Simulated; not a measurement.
**NiO: reading a single point**

```
CELL_PARAMETERS angstrom
0.00000 2.06890 2.06890
2.06890 0.00000 2.06890
2.06890 2.06890 0.00000
ATOMIC_POSITIONS crystal
Ni 0.00000 0.00000 0.00000
O 0.50000 0.50000 0.50000
```

Method: r2SCAN, with U_eff = 2.86 eV on Ni d (all-electron-ortho-atomic projectors), collinear spin; PAW, plane waves to 500 eV, 10×10×10 Γ-centred mesh, fermi-dirac occupations (width 0.018 eV), atoms fixed.

Magnetic state (reached from a saved solution, and it need not be the lowest): Ni1 up.

(1) Which orbitals make up the band edges?

(2) What is the band gap?

(3) What does the stress say?

(4) Describe some of the short contacts.

(5) Give the spin moments.

(6) Give the Bader charges.

(7) Are the atoms at rest?

Origin: a known structure type with other elements, at an estimated volume, so it need not be a known compound. Caveats: atoms or cell far from equilibrium; gaps of Fe, Co and Ni magnets come out low on these datasets.

Results:

(1) Within 0.7 eV of the edges, the states project mainly on O p (71 %) and Ni d (27 %) below the gap and on Ni d (93 %) above it.

(2) The gap is 2.15 eV, indirect or between spins (the least direct gap found is 3.77 eV). A semilocal functional usually gives too small a gap.

(3) The pressure is 11.2 GPa (compression positive), so with the atoms held at these fractions the cell would first expand.

(4) Ni–O at 2.07 Å: least valence density 0.44 e/Å³ and ELF 0.10 there. Both are smooth PAW fields, read partly inside the augmentation spheres.

(5) Ni1 +1.76 μB of spin moment in Bader basins; net size 2.00 μB a cell.

(6) Bader charges in e: Ni +1.32, O -1.32. In the mean Ni gives up most and O takes most.

(7) The forces vanish by the symmetry of the sites.

The run behind this (2 atoms in its input) needed 18 s on one thread (processor not recorded). The program was a development build.
